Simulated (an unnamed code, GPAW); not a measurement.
# Ballistic transport through a Rh chain with one N atom in line, from relaxation to T(E), part 2 of 4

Wanted: T(E) of a Rh chain with one N atom in line at a relaxed geometry in two programs, beside the unrelaxed structure.

GPAW 26.7.0 and the unnamed code; unnamed-code plane waves; relaxation of the junction with the lead ends held; PAW set soft_1 (the session's first sound run).

So far. Step 2 (Relaxation): The relaxation lowered the energy of the cell by 0.478 eV.

## (3) Plane waves, PBE

Plane waves give the reference curve, free of the bias of atom-centred orbitals.

This step: unnamed-code plane waves; Landauer transmission by layers, zero bias; PAW set soft_1 (unnamed code).

input.yaml

```yaml
crystal:
  lattice:
    - [9.0, 0.0, 0.0]
    - [0.0, 9.0, 0.0]
    - [0.0, 0.0, 37.9832]
  atoms:
    - { symbol: Rh, position: [0.5, 0.5, 0.0302765433] }
    - { symbol: Rh, position: [0.5, 0.5, 0.0908296299] }
    - { symbol: Rh, position: [0.5, 0.5, 0.1513827166] }
    - { symbol: Rh, position: [0.5, 0.5, 0.2119358032] }
    - { symbol: Rh, position: [0.5, 0.5, 0.2724888898] }
    - { symbol: Rh, position: [0.5, 0.5, 0.3330419765] }
    - { symbol: Rh, position: [0.5571076266, 0.5066952977, 0.3922519886] }
    - { symbol: Rh, position: [0.454278853, 0.4966992305, 0.455438162] }
    - { symbol: "N", position: [0.4993466299, 0.4998524024, 0.4998130979] }
    - { symbol: Rh, position: [0.5377086616, 0.4755177364, 0.5441702436] }
    - { symbol: Rh, position: [0.4544453954, 0.5333749541, 0.6076682492] }
    - { symbol: Rh, position: [0.5, 0.5, 0.6669580235] }
    - { symbol: Rh, position: [0.5, 0.5, 0.7275111102] }
    - { symbol: Rh, position: [0.5, 0.5, 0.7880641968] }
    - { symbol: Rh, position: [0.5, 0.5, 0.8486172834] }
    - { symbol: Rh, position: [0.5, 0.5, 0.9091703701] }
    - { symbol: Rh, position: [0.5, 0.5, 0.9697234567] }
kpoints:
  mp_grid: { grid: [1, 1, 2] }
hamiltonian:
  xc: pbe
  pseudopotentials: { kind: paw, paw: { folder: soft_1 } }
scf:
  occupations: { method: fermi_dirac, width: 0.1 }
output:
  transmission:
    leads: [[0, 1]]
    e_range: [-2, 2]
    de: 0.025
    kmesh: [1, 1]
    reduced_basis: true
  write_potential: true
  write_density: true
  volumetric_format: npy
  elf: true
```

On the command line:

```console
$ dft run input.yaml --threads 4 --pin off --max-ram 8192MiB --backend cpu --events-out ev --progress --plain --runs-dir out
```

Numbers of over 12 decimals in the logs are rounded to 6 here.

The program printed:

```text
[...]
Crystal: 17 atoms, lattice volume = 3076.639 Å³
Basis set: ecut = 420 eV, 60147 PW (Γ)
Bands: 167, of which v1, the nominal top of the filled ones, is band 139 counted from 1 (138 counted from 0)
Symmetry: 1 space group operations
[...]
k-points: 2
[...]
SCF iter   1: F=—  HF=-102783.867680 eV  |F-HF|=—  |Δ(HF+E_count)|=         —  Δρ=2.90e-2  dr2=2.01e1  ethr=3.10e-3  ⟨swp⟩=6.0  Hψ=1245  notcnv=0
[...]
SCF iter  12: F=-102779.563663 eV  HF=-102779.563663 eV  |F-HF|=2.21e-8  |Δ(HF+E_count)|=   1.18e-7  Δρ=1.08e-6  dr2=6.10e-8  ethr=3.61e-11  ⟨swp⟩=16.0  Hψ=860  notcnv=0
SCF 1 converged in 12 iterations: F = -102779.563663 eV  dr2 = 6.10e-8
[...]
transmission: 47 of 282 steps passed
transmission: 94 of 282 steps passed
[...]
transmission: 282 of 282 steps passed
WARN: The output density's exchange-correlation potential varies sharply where the density is thin. Do not read a vacuum level from v_tot or v_xc, or from such a field of the output density. On a cell that repeats whose density bears no net charge and no dipole along the vacuum's axis use v_es (v_loc + v_h of the components); under efield.dipole_correction with no amplitude use v_es + v_field, which holds any externa [...]
SCF converged after 12 iterations
Free energy (F): -102779.563663 eV
[...]
Internal energy: -102778.073962 eV  (E = F + TS)
E sigma→0 (E₀):  -102778.818812 eV
Entropy (-TS):   -1.489702 eV (-87.630 meV/atom)
Fermi energy:    -3.225212 eV
[...]
--- Band table (eV) ---
  k-point 0: bands = [... 135 lower, -3.3625, -3.3499, -3.3269, -3.3260, -3.2322, -3.2249, -3.0683, -2.8900, ... 24 higher]
  k-point 1: bands = [... 135 lower, -3.3650, -3.3298, -3.3283, -3.2528, -3.2355, -3.1803, -3.1150, -3.0515, ... 24 higher]
--- Transmission ---
  basis      : 717 plane waves across, 47 finite elements along
  points     : 1, standing for a mesh of 1 x 1
  filling    : by the input's occupations and mesh, since the crystals that have channels conduct as metals do. If one of these is a semiconductor, that mesh has misplaced its level
  energies   : 161 from -2.000000 to 2.000000 eV about the Fermi level, 0.025000 eV apart; the leads are filled to 0.000000 eV, and channels, transmission and decay are at 0.000000 eV
  crystal 0  : Rh1, at the sites [0, 1], period 2.3000 Å, over 27.60 Å; its Hamiltonian steps by up to 5.0 meV
    offset         : up to 0.0000 Å between an atom of the period and one for which it stands
    filled         : 70.0 meV over the level at which it is neutral
    channels       : 4.000000e0 a spin
    conductance    : 3.8887e14 S/m² at 300 K; may be off by some 0.0 % by where its bands' edges are placed, 14.9 % from the distance to neutral
  junction   : crystal 0 to crystal 0, 0.70 to 36.38 Å
    transmission   : 1.106688e0 a spin
    error estimate : 1.767631e-4 a spin from the reduction of the transverse basis, at the most 6.961069e-3 at -0.125000 eV
    conductance    : 1.0984e14 S/m² at 300 K (1.0985e14 on every other energy)
    error estimate : 0.0 % from the energy spacing and 0.0 % from band edges of the leads and from resonances (wavevectors taken as independent; lower de), 0.0 % from the reduction of the transverse basis, 1.7 % from the steps of its leads' Hamiltonians or their offsets (lay more layers), 25.9 % from the distance to neutral
    resistance     : 6.5325e-3 Ω µm² beyond half of each lead's own
```

The job ended after 1.9 min (4 threads of Intel Xeon Platinum 8375C at 2.90GHz (Ice Lake), shared host; peak memory 4.7 GiB; 5.3 min of CPU time).

This step gave:

```
free energy                                             : -102779.5637 eV
lead level                                              : 0 eV from the Fermi level
transmission at the Fermi level (one spin)              : 1.107
open channels of the lead at the Fermi level (one spin) : 4
step of the potential along the lead                    : 5 meV
offset of the lead                                      : 0 Å
filling of the lead less its bulk value, in size        : 70 meV
conductance                                             : 1.148 G₀
```

One spin. Table of transmission, zone mean by energy, zero at the Fermi level:

| energy (eV) | transmission, zone mean |
| --- | --- |
| -2.000 | 1.44 |
| -1.800 | 1.89 |
| -1.600 | 2.05 |
| -1.400 | 2.47 |
| -1.350 | 2.49 |
| -1.200 | 2.30 |
| -1.000 | 2.02 |
| -0.800 | 1.01 |
| -0.600 | 1.07 |
| -0.400 | 1.74 |
| -0.275 | 2.22 |
| -0.200 | 2.06 |
| 0.000 | 1.11 |
| 0.200 | 1.07 |
| 0.400 | 1.10 |
| 0.600 | 1.18 |
| 0.800 | 1.24 |
| 1.000 | 0.742 |
| 1.200 | 0.358 |
| 1.400 | 0.951 |
| 1.575 | 1.000 |
| 1.600 | 0.999 |
| 1.800 | 0.964 |
| 2.000 | 0.915 |

One spin. Table of open channels, zone mean by energy, zero at the Fermi level:

| energy (eV) | open channels, zone mean |
| --- | --- |
| -2.000 | 3 |
| -1.900 | 3 |
| -1.800 | 3 |
| -1.700 | 3 |
| -1.600 | 3 |
| -1.500 | 3 |
| -1.400 | 3 |
| -1.300 | 3 |
| -1.200 | 5 |
| -1.100 | 5 |
| -1.000 | 5 |
| -0.900 | 5 |
| -0.800 | 6 |
| -0.700 | 6 |
| -0.600 | 6 |
| -0.500 | 6 |
| -0.400 | 6 |
| -0.300 | 6 |
| -0.200 | 6 |
| -0.100 | 6 |
| 0.000 | 4 |
| 0.100 | 4 |
| 0.200 | 4 |
| 0.300 | 4 |
| 0.400 | 4 |
| 0.500 | 4 |
| 0.600 | 4 |
| 0.700 | 4 |
| 0.800 | 4 |
| 0.900 | 4 |
| 1.000 | 3 |
| 1.100 | 3 |
| 1.200 | 1 |
| 1.300 | 1 |
| 1.400 | 1 |
| 1.500 | 1 |
| 1.600 | 1 |
| 1.700 | 1 |
| 1.800 | 1 |
| 1.900 | 1 |
| 2.000 | 1 |

Crystal 0, spin -, k parallel (0, 0); distinct values, listed up to 1.5 1/Å. Table of Im kz of the slowest decaying states by energy, zero at the Fermi level:

| energy (eV) | decay 1 (Å⁻¹) | decay 2 (Å⁻¹) | decay 3 (Å⁻¹) | decay 4 (Å⁻¹) |
| --- | --- | --- | --- | --- |
| -2.000 | 0.594 | 0.687 | 0.687 | 1.31 |
| -1.800 | 0.538 | 0.598 | 0.598 | 1.29 |
| -1.600 | 0.475 | 0.486 | 0.487 | 1.27 |
| -1.400 | 0.325 | 0.327 | 0.402 | 1.25 |
| -1.200 | 0.313 | 1.23 | 1.23 | 1.27 |
| -1.000 | 0.185 | 1.21 | 1.21 | 1.25 |
| -0.800 | 1.19 | 1.19 | 1.23 | 1.34 |
| -0.600 | 1.17 | 1.17 | 1.21 | 1.32 |
| -0.400 | 1.14 | 1.14 | 1.19 | 1.30 |
| -0.200 | 1.12 | 1.16 | 1.28 | 1.42 |
| 0.000 | 0.223 | 0.223 | 1.10 | 1.14 |
| 0.200 | 0.392 | 0.392 | 1.08 | 1.08 |
| 0.400 | 0.495 | 0.495 | 1.05 | 1.09 |
| 0.600 | 0.572 | 0.572 | 1.03 | 1.07 |
| 0.800 | 0.634 | 0.634 | 1.00 | 1.04 |
| 1.000 | 0.0600 | 0.685 | 0.685 | 0.981 |
| 1.200 | 0.0387 | 0.0403 | 0.185 | 0.729 |
| 1.400 | 0.114 | 0.114 | 0.253 | 0.767 |
| 1.600 | 0.149 | 0.149 | 0.304 | 0.801 |
| 1.800 | 0.170 | 0.170 | 0.346 | 0.830 |
| 2.000 | 0.181 | 0.181 | 0.382 | 0.856 |

Crystal 0, spin -, k parallel (0, 0). Table of Re kz of states that move upwards by energy, zero at the Fermi level:

| energy (eV) | channel 1 (Å⁻¹) | channel 2 (Å⁻¹) | channel 3 (Å⁻¹) | channel 4 (Å⁻¹) | channel 5 (Å⁻¹) | channel 6 (Å⁻¹) |
| --- | --- | --- | --- | --- | --- | --- |
| -2.0000 | -0.719 | -0.719 | 0.678 | - | - | - |
| -1.7500 | -0.667 | -0.667 | 0.710 | - | - | - |
| -1.5000 | -0.617 | -0.617 | 0.741 | - | - | - |
| -1.2500 | -0.569 | -0.569 | 0.774 | - | - | - |
| -1.0000 | -0.522 | -0.522 | 0.436 | 0.436 | 0.808 | - |
| -0.7500 | -0.475 | -0.475 | 0.212 | 0.643 | 0.643 | 0.844 |
| -0.5000 | -0.429 | -0.429 | 0.352 | 0.832 | 0.832 | 0.883 |
| -0.2500 | -0.383 | -0.382 | 0.448 | 0.925 | 1.05 | 1.05 |
| 0.0000 | -0.336 | -0.335 | 0.525 | 0.972 | - | - |
| 0.2500 | -0.287 | -0.287 | 0.590 | 1.03 | - | - |
| 0.5000 | -0.236 | -0.236 | 0.647 | 1.09 | - | - |
| 0.7500 | -0.180 | -0.179 | 0.696 | 1.18 | - | - |
| 1.0000 | -0.110 | -0.110 | 0.740 | - | - | - |
| 1.2500 | 0.780 | - | - | - | - | - |
| 1.5000 | 0.816 | - | - | - | - | - |
| 1.7500 | 0.849 | - | - | - | - | - |
| 2.0000 | 0.880 | - | - | - | - | - |

The electrostatic potential energy of an electron (with the applied field's), less the Fermi level, planar mean oscillates, so the rows of the table below give means over windows of 2.23 Å about each position, cut where the curve ends. Its first 14 maxima inside the range that stand out by 2 % of the span (Å: eV): 2.4: 4.88, 4.6: 4.88, 7.0: 4.87, 9.2: 4.88, 11.4: 4.83, 13.8: 4.77, 16.0: 4.65, 18.4: 4.59, 19.6: 4.60, 22.0: 4.66, 24.2: 4.77, 26.6: 4.83, 28.8: 4.88, 31.0: 4.87. Its first 14 minima: 1.2: 3.07, 3.4: 3.07, 5.8: 3.06, 8.0: 3.07, 10.4: 3.04, 12.6: 2.99, 15.0: 2.94, 17.4: 2.85, 19.0: 4.13, 20.6: 2.84, 23.0: 2.94, 25.4: 3.00, 27.6: 3.04, 30.0: 3.07.

Table of electrostatic potential energy of an electron (with the applied field's), less the Fermi level, planar mean by z; means over each step:

| z (Å) | electrostatic potential energy of an electron (with the applied field's), less the Fermi level, planar mean (eV) |
| --- | --- |
| 1.11 | 3.96 |
| 3.34 | 3.96 |
| 5.57 | 3.95 |
| 7.80 | 3.96 |
| 10.03 | 3.94 |
| 12.26 | 3.91 |
| 14.49 | 3.83 |
| 16.72 | 3.77 |
| 18.95 | 4.32 |
| 21.18 | 3.76 |
| 23.41 | 3.83 |
| 25.64 | 3.90 |
| 27.87 | 3.94 |
| 30.10 | 3.96 |
| 32.33 | 3.95 |
| 34.56 | 3.96 |
| 36.79 | 3.93 |

The valence density, planar mean oscillates, so the rows of the table below give means over windows of 2.23 Å about each position, cut where the curve ends. Its first 14 maxima inside the range that stand out by 2 % of the span (Å: e/Å³): 1.2: 0.198, 3.4: 0.198, 5.8: 0.198, 8.0: 0.198, 10.4: 0.199, 12.6: 0.198, 14.8: 0.196, 17.4: 0.197, 19.0: 0.0593, 20.6: 0.198, 23.1: 0.195, 25.4: 0.198, 27.6: 0.199, 30.0: 0.198. Its first 14 minima: 2.4: 0.0224, 4.6: 0.0219, 7.0: 0.0223, 9.2: 0.0219, 11.6: 0.0225, 13.8: 0.0235, 16.2: 0.0175, 18.2: 0.0332, 19.7: 0.0333, 21.8: 0.0172, 24.2: 0.0234, 26.4: 0.0225, 28.8: 0.0219, 31.0: 0.0223.

Valence density, planar mean against z; means over each step:

| z (Å) | valence density, planar mean (e/Å³) |
| --- | --- |
| 1.11 | 0.0934 |
| 3.34 | 0.0934 |
| 5.57 | 0.0933 |
| 7.80 | 0.0933 |
| 10.03 | 0.0930 |
| 12.26 | 0.0929 |
| 14.49 | 0.0939 |
| 16.72 | 0.0888 |
| 18.95 | 0.0475 |
| 21.18 | 0.0895 |
| 23.41 | 0.0939 |
| 25.64 | 0.0931 |
| 27.87 | 0.0932 |
| 30.10 | 0.0934 |
| 32.33 | 0.0934 |
| 34.56 | 0.0934 |
| 36.79 | 0.0959 |

Valence density in the ca plane at fractional y = 0.497, with atoms of Rh and N within 0.2 Å of it. It is the smooth field of the valence electrons, not physical close to the nuclei.

Values in units of 1e0 e/Å³, 13 rows by 16 columns, each cell a mean:
```
0.0 0.0 0.0 0.0 0.0 0.0 0.0 0.0 0.0 0.0 0.0 0.0 0.0 0.0 0.0 0.0
0.0 0.0 0.0 0.0 0.0 0.0 0.0 0.0 0.0 0.0 0.0 0.0 0.0 0.0 0.0 0.0
0.0 0.0 0.0 0.0 0.0 0.0 0.0 0.0 0.0 0.0 0.0 0.0 0.0 0.0 0.0 0.0
0.0 0.0 0.0 0.0 0.1 0.1 0.0 0.0 0.0 0.0 0.0 0.0 0.0 0.0 0.0 0.0
0.2 0.1 0.2 0.2 1.5 1.5 0.1 0.1 0.1 0.2 1.0 0.4 0.1 0.1 0.1 0.2
4.5 0.7 4.0 1.6 6.1 6.1 0.4 0.9 0.8 1.3 6.9 2.8 0.4 0.6 0.8 4.5
9.9 1.5 8.8 3.4 2.6 2.6 1.6 8.0 2.3 2.4 5.1 2.2 2.4 5.1 1.9 9.8
2.3 0.4 2.0 0.8 0.2 0.2 1.3 7.2 1.0 0.6 0.4 0.3 2.1 4.5 0.6 2.3
0.1 0.1 0.1 0.1 0.0 0.0 0.2 0.6 0.1 0.0 0.0 0.0 0.2 0.4 0.1 0.1
0.0 0.0 0.0 0.0 0.0 0.0 0.0 0.0 0.0 0.0 0.0 0.0 0.0 0.0 0.0 0.0
0.0 0.0 0.0 0.0 0.0 0.0 0.0 0.0 0.0 0.0 0.0 0.0 0.0 0.0 0.0 0.0
0.0 0.0 0.0 0.0 0.0 0.0 0.0 0.0 0.0 0.0 0.0 0.0 0.0 0.0 0.0 0.0
0.0 0.0 0.0 0.0 0.0 0.0 0.0 0.0 0.0 0.0 0.0 0.0 0.0 0.0 0.0 0.0
```
Columns run along c (16.0 Å, from fractional 0.27 to 0.69 of the cell), rows up along a (9.0 Å). Atoms in or near the plane, at fractional coordinates: Rh at (0.27, 0.50), Rh at (0.33, 0.50), Rh at (0.39, 0.56), Rh at (0.46, 0.45), N at (0.50, 0.50), Rh at (0.54, 0.54), Rh at (0.67, 0.50).

ELF in the ca plane at fractional y = 0.497, with atoms of Rh and N within 0.2 Å of it. It is the smooth field of the valence electrons, not physical close to the nuclei.

Values, 13 rows by 16 columns, each cell a mean:
```
0.00 0.00 0.00 0.00 0.01 0.01 0.00 0.00 0.00 0.00 0.00 0.00 0.00 0.00 0.00 0.00
0.02 0.01 0.01 0.02 0.03 0.03 0.01 0.00 0.00 0.01 0.02 0.01 0.01 0.01 0.01 0.02
0.06 0.05 0.06 0.05 0.09 0.08 0.04 0.02 0.01 0.03 0.06 0.05 0.04 0.04 0.05 0.06
0.12 0.14 0.14 0.13 0.17 0.14 0.08 0.07 0.04 0.07 0.15 0.10 0.11 0.13 0.12 0.12
0.22 0.21 0.22 0.21 0.38 0.36 0.18 0.18 0.27 0.27 0.35 0.19 0.23 0.22 0.20 0.22
0.56 0.29 0.52 0.36 0.57 0.58 0.27 0.33 0.57 0.58 0.61 0.40 0.31 0.29 0.30 0.56
0.70 0.35 0.66 0.45 0.44 0.47 0.35 0.65 0.53 0.52 0.54 0.39 0.44 0.56 0.38 0.70
0.45 0.26 0.42 0.29 0.25 0.30 0.29 0.65 0.46 0.61 0.25 0.27 0.39 0.55 0.28 0.44
0.18 0.21 0.18 0.16 0.20 0.21 0.12 0.31 0.17 0.20 0.14 0.18 0.18 0.26 0.20 0.19
0.11 0.12 0.11 0.09 0.09 0.08 0.06 0.12 0.07 0.03 0.05 0.07 0.10 0.13 0.12 0.11
0.04 0.04 0.04 0.03 0.02 0.03 0.03 0.04 0.02 0.01 0.01 0.02 0.05 0.07 0.05 0.04
0.01 0.01 0.01 0.01 0.01 0.01 0.01 0.01 0.01 0.00 0.00 0.01 0.02 0.02 0.01 0.01
0.00 0.00 0.00 0.00 0.00 0.00 0.00 0.00 0.00 0.00 0.00 0.00 0.00 0.01 0.00 0.00
```
Columns run along c (16.0 Å, from fractional 0.27 to 0.69 of the cell), rows up along a (9.0 Å). Atoms in or near the plane, at fractional coordinates: Rh at (0.27, 0.50), Rh at (0.33, 0.50), Rh at (0.39, 0.56), Rh at (0.46, 0.45), N at (0.50, 0.50), Rh at (0.54, 0.54), Rh at (0.67, 0.50).

Electrostatic potential energy in the ca plane at fractional y = 0.497, with atoms of Rh and N within 0.2 Å of it. With pseudopotentials it is smooth inside the atoms' cores, unlike the true potential.

Ten even steps from '0' (-69 eV) to '9' (2 eV), each cell a mean:
```
99999999999999999999999999999999999999999999
99999999999999999999999999999999999999999999
99999999999999999999999999999999999999999999
99999999999999999999999999999999999999999999
99999999999999999999999999999999999999999999
99999999999999999999999999999999999999999999
99999999999999999999999999999999999999999999
99999999999988899999999999999999999999999999
99999999999853468999999999987678999999999999
65789865688610038999999988862125899999998656
10268620158500027986678744640003798777885101
00047400037620148852126511451003886324773000
00158400048865578730004522674346883001674000
33578743479999999730005777898789984002687434
88899988899999999863247999999999997435899888
99999999999999999988789999999999999888999999
99999999999999999999999999999999999999999999
99999999999999999999999999999999999999999999
99999999999999999999999999999999999999999999
99999999999999999999999999999999999999999999
99999999999999999999999999999999999999999999
99999999999999999999999999999999999999999999
99999999999999999999999999999999999999999999
99999999999999999999999999999999999999999999
```
Columns run along c (16.0 Å, from fractional 0.27 to 0.69 of the cell; values clipped at the 3rd and 97th percentile), rows up along a (9.0 Å). Atoms in or near the plane, at fractional coordinates: Rh at (0.27, 0.50), Rh at (0.33, 0.50), Rh at (0.39, 0.56), Rh at (0.46, 0.45), N at (0.50, 0.50), Rh at (0.54, 0.54), Rh at (0.67, 0.50).

The largest of the program's own error estimates on the conductance is 26 %. T at the Fermi level is 1.11 of 4 open channels a spin.

(Part 2 of 4 ends here.)

[Logs are printed without paths, hosts, clocks, repeated set-up lines and the standing remarks that a program may print on its own settings, such as how far it seeks lower states.]

[Hosts, paths, dates, database ids (printed as entryN), source tags and the programs' standing remarks are cut or masked in the printed files.]
